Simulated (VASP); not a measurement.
LaBi, 4 atoms in the cell. Symmetry: P6_3/mmc, No. 194, hexagonal system. Conventional cell: a = 4.655 Å, b = 4.655 Å, c = 8.140 Å, α = 90.00°, β = 90.00°, γ = 120.00°. Around La (site symmetry -3m) lie 6 Bi at 3.37 Å. Around Bi (site symmetry -6m2) lie 6 La at 3.37 Å. The cell was built by a generator and needn't be a form met in nature.

| Item | Value |
| --- | --- |
| Program | VASP 6.6.1 |
| Task | single point |
| Functional | PBEsol |
| Potentials or basis | VASP PAW PBE potentials, release 64 (La, Bi_d) |
| Cutoff | 520 eV |
| k mesh | 6 × 6 × 2 |
| Occupations | fermi-dirac, width 0.2 eV |
| Spin | no spin polarisation |
| Dipole correction | no |
| Further INCAR settings | ALGO = Normal; EDIFF = 1e-06; NBANDS = 34 |

Potentials or basis: VASP PAW PBE potentials, release 64 (La, Bi_d).

Command:

```sh
$ cat potpaw_PBE.64/La/POTCAR potpaw_PBE.64/Bi_d/POTCAR > POTCAR
$ mpirun -np 1 vasp_std > vasp.out
```

Hardware: 1 thread of Intel(R) Xeon(R) Platinum 8259CL CPU @ 2.50GHz (Skylake/Cascade Lake), with other jobs on the host.

Question: How long does it take, and how much memory?

Answer: Run time: 2.2 min on 1 thread of Intel(R) Xeon(R) Platinum 8259CL CPU @ 2.50GHz (Skylake/Cascade Lake) (shared host), peak memory 0.3 GiB. Counts: scf iterations 19, k points 14.
